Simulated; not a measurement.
input.yaml

```yaml
crystal:
  lattice:
    - [-1.4423515641, 1.4423515641, 1.4423515641]
    - [1.4423515641, -1.4423515641, 1.4423515641]
    - [1.4423515641, 1.4423515641, -1.4423515641]
  atoms:
    - { symbol: Cu, position: [0.0, 0.0, 0.0] }
hamiltonian:
  xc: pbe
  pseudopotentials:
    kind: paw
    paw:
      Cu: "pseudopotentials/Cu.paw"
basis:
  ecutwfc: 420
  fft_grid_basis: typed
kpoints:
  mp_grid: { grid: [25, 25, 25], shift: [0, 0, 0] }
magnetization:
  spin_polarized: false
scf:
  occupations: { method: fermi_dirac, width: 0.1 }
```

Output

```
Engine: dft, x86_64-unknown-linux-gnu
Pseudopotentials: kind: paw
Pseudopotential: Cu, paw, valence charge 19, recommended cutoff 420 eV (normal) 
Functional definition: PBE
  parameter kappa = 0.804
  parameter beta = 0.06672455060314922
  exchange = pbe_x(kappa = kappa, mu = beta*pi^2/3)
  correlation = pbe_c(beta = beta)
Crystal: 1 atoms, lattice volume = 12.003 Å³
Basis set: ecut = 420 eV, 225 PW (Γ)
Bands: 14, of which v1, the nominal top of the filled ones, is band 10 counted from 1 (9 counted from 0)
Symmetry: 48 space group operations
Space group: Im-3m (ITA 229), of the structure as read, at distance tolerance 2.3e-5 Å
k-points: 455 of 15625
Non-local potential: Cu, projectors of the file, l = 0: 3, l = 1: 2, l = 2: 3, l = 3: 1
PAW form: soft (Blöchl's): semilocal exchange-correlation on the pseudo side does not see the compensation charge
PAW one-centre angular grid: Cu, 590 points (default); XC on 64 Gauss nodes
Initial density: superposition of atomic densities (neutral atoms: chi_scale 0, normalization atom), corrected by the library's trained network
Initial wavefunctions: pseudopotential atomic-orbital guess
Functional: x = pbe(κ = 0.804, μ = 0.2195149727645171), c = pbe(β = 0.06672455060314922)
SCF iter   1: F=—  HF=-6625.143635 eV  |F-HF|=—  |Δ(HF+E_count)|=         —  Δρ=7.94e-4  dr2=1.15e-5  ethr=1.77e-3  ⟨swp⟩=5.4  Hψ=31813  notcnv=0
SCF iter   2: F=—  HF=-6625.143760 eV  |F-HF|=—  |Δ(HF+E_count)|=   1.25e-4  Δρ=4.15e-4  dr2=4.01e-6  ethr=6.03e-8  ⟨swp⟩=3.1  Hψ=16362  notcnv=0
SCF iter   3: F=—  HF=-6625.143774 eV  |F-HF|=—  |Δ(HF+E_count)|=   1.36e-5  Δρ=1.73e-4  dr2=7.40e-7  ethr=2.11e-8  ⟨swp⟩=2.0  Hψ=8792  notcnv=0
iter 4 did not close the SCF: its close was put off for the readings that it lacked (scf_convergence_deferred on its scf_iter line)
SCF iter   4: F=-6625.143776 eV  HF=-6625.143776 eV  |F-HF|=1.05e-8  |Δ(HF+E_count)|=   2.17e-6  Δρ=1.79e-5  dr2=1.92e-8  ethr=3.89e-9  ⟨swp⟩=2.0  Hψ=8806  notcnv=0
iter 5 did not close the SCF: its close was put off for the readings that it lacked (scf_convergence_deferred on its scf_iter line)
SCF iter   5: F=-6625.143776 eV  HF=-6625.143776 eV  |F-HF|=1.44e-10  |Δ(HF+E_count)|=   1.70e-9  Δρ=1.90e-6  dr2=8.64e-11  ethr=1.01e-10  ⟨swp⟩=2.5  Hψ=8956  notcnv=0
SCF iter   6: F=-6625.143776 eV  HF=-6625.143776 eV  |F-HF|=2.73e-12  |Δ(HF+E_count)|=  1.86e-10  Δρ=4.73e-8  dr2=2.03e-13  ethr=1.00e-12  ⟨swp⟩=1.0  Hψ=18382  notcnv=0
SCF 1 converged in 6 iterations: F = -6625.143776 eV  dr2 = 2.03e-13
SCF converged after 6 iterations
Free energy (F): -6625.143776 eV
Harris-Foulkes:  -6625.143776 eV  (|F-HF|=2.73e-12)
Internal energy: -6625.133705 eV  (E = F + TS)
E sigma→0 (E₀):  -6625.138740 eV
Entropy (-TS):   -0.010071 eV (-10.071 meV/atom)
Fermi energy:    16.420978 eV
--- Per-component energies (eV) ---
  E_band       = -365.034255
  E_kinetic    = 299.765767
  E_local      = -4079.764488  (includes V_loc(G=0)·N_el)
  E_nonlocal   = 390.130552
  E_hartree    = 1796.291066
  E_xc         = -89.429430
  E_vxc        = -115.398289  (∫ρ·V_xc dr)
  E_paw        = -1663.154817  (= ΣΔE_a)
  E_vpaw       = -452.350274  (= ΣTr[D̂ρ^β])
  E_aug_tail   = 0.000310  (compensation charges beyond the density's cutoff)
  E_ewald      = -3278.972665
  E_smearing   = -0.010071  (= −TS)
  E_closure    = 0.000000  (closes the sum)
  Σ components = -6625.143776   (vs F -6625.143776, Δ=0.00e0)
```

Run time: the run behind this took 6.2 s of wall time on one thread (processor not recorded). The program was a development build.
